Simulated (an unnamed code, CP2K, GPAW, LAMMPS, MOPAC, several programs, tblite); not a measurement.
## Many methods on one cell: Cd3HgS4 (ordering on zincblende)

Cd3HgS4, ordered on the zincblende lattice (I-42m) with 8 atoms a cell, relaxed with r2SCAN in the unnamed code, was computed with several methods. It is tetragonal, I-42m (No. 121); conventional cell a = 5.891 Å, c = 11.783 Å, 25.55 Å³ an atom. Around Cd lie 4 S at 2.54 Å; around S lie 3 Cd at 2.54 Å and 1 Hg at 2.57 Å; around Hg lie 4 S at 2.57 Å. Spin-unpolarised throughout. Whether this structure exists isn't addressed.

```xyz
8
Lattice="-2.9453 2.9453 5.8913 2.9453 -2.9453 5.8913 2.9453 2.9453 -5.8913" Properties=species:S:1:pos:R:3 pbc="T T T"
Cd    0.0000    2.9453    2.9456
S     1.4614   -1.4614    4.4078
Cd    0.0000    0.0000    5.8913
S     1.4614    1.4614    7.3748
Cd    2.9453    0.0000    2.9456
S    -1.4614    1.4614    4.4078
Hg    0.0000    0.0000    0.0000
S     1.4839    1.4839    1.4835
```

Gaps and times are for a single point on this cell; volume and bulk modulus come from each method's own relaxation or energy curve at fixed shape, which is too stiff where a cell has free coordinates or axes. Times are rough, from shared hosts (Arm Neoverse V1), and each method has its own mesh and cell size. A dagger marks a closed or tiny gap in a crystal that DFT finds insulating: a failure of the method or a wrong SCF state. A double dagger marks a value from a curve with shape and coordinates held. PM6 (MOPAC), PM7 (MOPAC), GFN1-xTB (tblite), GFN2-xTB (tblite) treat a cluster of cells at its zone centre, which samples few k points: where these miss a band edge, the gap comes out too large for that reason alone. Gaps from k meshes are read at a limited set of points (mesh, symmetry points, PBE's band edges), so each method's own least gap may be somewhat smaller. Force fields have no electrons; where one was fitted to this phase, its volume and modulus reflect the fit. xTB and the PM methods were fitted mostly to molecules, and can miss a solid's gap by electronvolts. Minimal bases can be far off for gaps. GLLB-SC's gap includes the derivative discontinuity. d marks a direct gap, i an indirect one (no mark: not told apart), a dash a value that wasn't computed or didn't pass its checks.

| method | kind | gap (eV) | own volume (Å³/atom) | bulk modulus (GPa) | atoms computed | processor time |
| --- | --- | --- | --- | --- | --- | --- |
| CdTeZnSeHgS0.sw (LAMMPS) | force field | – | 24.91 | 63‡ | 8 | – |
| GFN1-xTB (tblite) | tight binding | 0.00† | 26.23‡ | 45‡ | 64 | – |
| GFN2-xTB (tblite) | tight binding | 0.02† | – | – | 64 | – |
| light PBE (260 eV and a coarse mesh) | light plane-wave | 0.70 d | – | – | 8 | 5.8 s |
| PM7 (MOPAC) | semi-empirical | 6.22 | 24.94‡ | 111‡ | 64 | – |
| PBE/SZV (CP2K) | small basis | 0.44 d | 25.65‡ | 73‡ | 8 | – |
| PBE | semilocal | 0.68 d | 26.23 | 53‡ | 8 | 41 s |
| PBE/DZVP (CP2K) | small basis | 0.66 d | 26.70‡ | 52‡ | 8 | – |
| PM6 (MOPAC) | semi-empirical | 2.60 | – | – | 64 | – |
| r2SCAN | semilocal | 1.07 d | 25.55 | 60‡ | 8 | 99 s |
| GLLB-SC (GPAW) | model potential | 1.66 | – | – | 8 | – |

Against r2SCAN (1.07 eV) and with closed or daggered gaps left aside, the nearest gap at the points sampled is that of light PBE (260 eV and a coarse mesh) (-0.37 eV) and the farthest that of PM7 (MOPAC) (+5.15 eV). r2SCAN is only a yardstick of convenience: semilocal gaps usually lie below measured ones, which GLLB-SC and hybrids aim to mend.

Volumes against r2SCAN's: CdTeZnSeHgS0.sw (LAMMPS) -2.5 %, PBE +2.6 %.

Spin-orbit coupling is left out; in compounds of Pb, Bi, Tl or Hg it can lower a gap by up to about 1 eV, split its edges or invert the bands.
